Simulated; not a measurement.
All numbers below come from DFT PBE, scalar-relativistic, plane waves, PAW. All cells share a 420 eV cutoff and Γ-centred k meshes spaced at most about 0.3 Å⁻¹ (about 0.25 or finer for metals, 2π included). No spin polarisation.

Temperature and zero-point effects are left out.

Problem. Order these relaxed structures of ZrF by energy, lowest first, with the energy over the lowest of them.
1.

```
CELL_PARAMETERS angstrom
1.51109 0.87243 3.82205
-1.51109 0.87243 3.82205
0.00000 -1.74486 3.82205
ATOMIC_POSITIONS crystal
Zr 0.50000 0.50000 0.50000
F 0.00000 0.00000 0.00000
```

2.

```
CELL_PARAMETERS angstrom
1.36881 -3.05678 0.00000
1.36881 3.05678 0.00000
0.00000 0.00000 3.89041
ATOMIC_POSITIONS crystal
Zr 0.50000 0.50000 0.50000
F 0.00000 0.00000 0.00000
```

3.

```
CELL_PARAMETERS angstrom
0.00000 2.46241 2.46241
2.46241 0.00000 2.46241
2.46241 2.46241 0.00000
ATOMIC_POSITIONS crystal
Zr 0.50000 0.50000 0.50000
F 0.00000 0.00000 0.00000
```

Solution. 2 (0 meV/atom), 1 (198 meV/atom), 3 (377 meV/atom). Forms: cell 2 Cmmm; cell 1 R-3m; cell 3 rock salt type, Fm-3m. Counting F atoms around Zr (those within 1.25 times the shortest such distance or 1.15 times the sum of covalent radii): cell 2 has Zr 4; cell 1 has Zr 6; cell 3 has Zr 6. All come from invented guesses. The lowest form computed isn't among them: it has the litharge type, space group P4/nmm (No. 129), 15.6 Å³/atom and lies 0.49 eV/atom below the best shown.

In Cmmm, R-3m, Fm-3m an odd number of electrons in the primitive cell allows no gap without spin; a larger cell or a magnetic state could open one. A magnetic state wasn't ruled out in cells without spin, among them Cmmm, R-3m, Fm-3m. Cells relaxed within their symmetry can be saddle points. Some candidate types were left out of the draw beforehand, so a known form may be missing.
